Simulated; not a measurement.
## A trial form of Zr7B

Method: DFT PBE, scalar-relativistic, plane waves, PAW. Cutoff 420 eV, Gaussian smearing, Γ-centred meshes. Cell and atoms relax first on a coarse mesh, the cell is then made exact in the group found at 0.06 to 0.08 Å, and last on a converged mesh; the steps can't lower the symmetry of their start. No spin polarisation.

The guess for Zr7B was proposed by analogy with related compounds (P-3m1, No. 164). Its size is a guess.

Space group P-3m1 (No. 164). a = 3.226 Å, b = 3.226 Å, c = 17.977 Å, α = 90.00°, β = 90.00°, γ = 120.00°
```csv
atom,site,symmetry,x,y,z
Zr,2d,3m.,0.6667,0.3333,0.9286
Zr,2d,3m.,0.6667,0.3333,0.2143
Zr,2d,3m.,0.3333,0.6667,0.3571
Zr,1b,-3m.,0.0000,0.0000,0.5000
B,1a,-3m.,0.0000,0.0000,0.0000
```

Energies over the elements count from the elements' standard structures at the same level, with no fitted energy shifts.

Question: Where does the relaxation end?

Answer: The symmetry stays P-3m1 (No. 164). The volume per atom grows by 7.1 %, from 20.2 to 21.7 Å³. The shortest distance goes from 2.26 Å (Zr–B) to 2.34 Å (Zr–B). Conventional cell: a = 3.306 Å, c = 18.326 Å. Zr on a site of symmetry 3m is surrounded by 3 B at 2.34 Å and 12 Zr at 3.31–3.34 Å; around Zr on a second site of symmetry 3m lie 12 Zr at 3.15–3.34 Å; Zr on a third site of symmetry 3m is surrounded by 12 Zr at 3.15–3.31 Å; around Zr on a site of symmetry -3m lie 12 Zr at 3.19–3.31 Å; B is surrounded by 6 Zr at 2.34 Å.

```
CELL_PARAMETERS angstrom
3.30602 0.00000 0.00000
-1.65301 2.86309 0.00000
0.00000 0.00000 18.32633
ATOMIC_POSITIONS crystal
Zr 0.66667 0.33333 0.92581
Zr 0.33333 0.66667 0.07419
Zr 0.66667 0.33333 0.22389
Zr 0.33333 0.66667 0.36039
Zr 0.33333 0.66667 0.77611
Zr 0.66667 0.33333 0.63961
Zr 0.00000 0.00000 0.50000
B 0.00000 0.00000 0.00000
```

Question: How does it come out in energy, and is it a metal?

Answer: The energy over the elements is −0.06 eV/atom. The gap on the 12×12×2 mesh of the 8-atom cell is 0 eV (a metal).

A negative formation energy is needed for stability but isn't enough: competing phases decide.

The last run used Gaussian smearing of 0.10 eV. A later test with randomly moved atoms came back to the same energy, though modes that don't fit the test's cell weren't probed.

Wall times with 8 atoms in the input, where recorded: PBE single point, 21 s; PBE cell relaxation (2 runs), 27 to 95 s each. They ran on one thread of Intel Xeon at 2.7 GHz. Launch command: `dft run input.yaml --threads 1 --pin off --max-ram 2560MiB --backend cpu --events-out ev --progress --plain --runs-dir out`. Each time covers all that its run computed. The hosts were shared, and the program was a development build.
